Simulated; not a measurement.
The elements of this relaxed trial crystal are hidden behind letters.

```
lattice vectors (Å)
   2.7485    0.0000    0.0000
   0.0000    3.4441    0.0000
   0.0000    0.0000    5.3279
fractional positions
X 0.5000 0.5000 0.0000
Z 0.0000 0.0000 0.7463
Z 0.0000 0.0000 0.2537
Z 0.5000 0.5000 0.5000
```

Level of theory: DFT PBE, scalar-relativistic, plane waves, PAW. Cutoff 420 eV, Γ-centred 18×12×10 mesh (4-atom cell), Gaussian smearing of 0.10 eV, no spin polarisation.

| Item | Value |
| --- | --- |
| Space group | Pmmm (No. 47) |
| Conventional cell | a = 2.749 Å, b = 3.444 Å, c = 5.328 Å |
| Volume per atom | 12.61 Å³ |
| Density | 7.16 g/cm³ |
| Formation energy | −0.14 eV/atom |
| Gap on the 18×12×10 mesh of the 4-atom cell | 0 eV (a metal) |

Energies are uncorrected and count from the elements' standard states at the same level.

Problem. X is a p-block element of period 3 and Z is a d-block element of period 4. Which elements are they?

Solution. X = Al, Z = Cu, so the formula is AlCu3. Density times volume gives a mean mass of 7.16 × 12.61/1.6605 = 54.4 u per atom, and this set has 54.4 u. Among the elements that the hints allow, noble gases aside, only these give it. Al is surrounded by 10 Cu at 2.58–2.66 Å and 2 Al at 2.75 Å; Cu on a site of symmetry mm2 has 8 Cu at 2.56–2.75 Å and 4 Al at 2.58 Å; Cu on a site of symmetry mmm is surrounded by 8 Cu at 2.56 Å, 2 Al at 2.66 Å and 2 Cu at 2.75 Å.

A structure relaxed within its symmetry needn't be a true minimum.

Wall times with 4 atoms in the input, where recorded: PBE single point, 2.5 s; PBE cell relaxation (3 runs), 11 s to 2.6 min each. They ran on one thread of Intel Xeon 6975P-C (Granite Rapids). Launch command: `dft run input.yaml --threads 1 --pin off --max-ram 2560MiB --backend cpu --events-out ev --progress --plain --runs-dir out`. Each time covers all that its run computed. The hosts were shared, and the program was a development build.
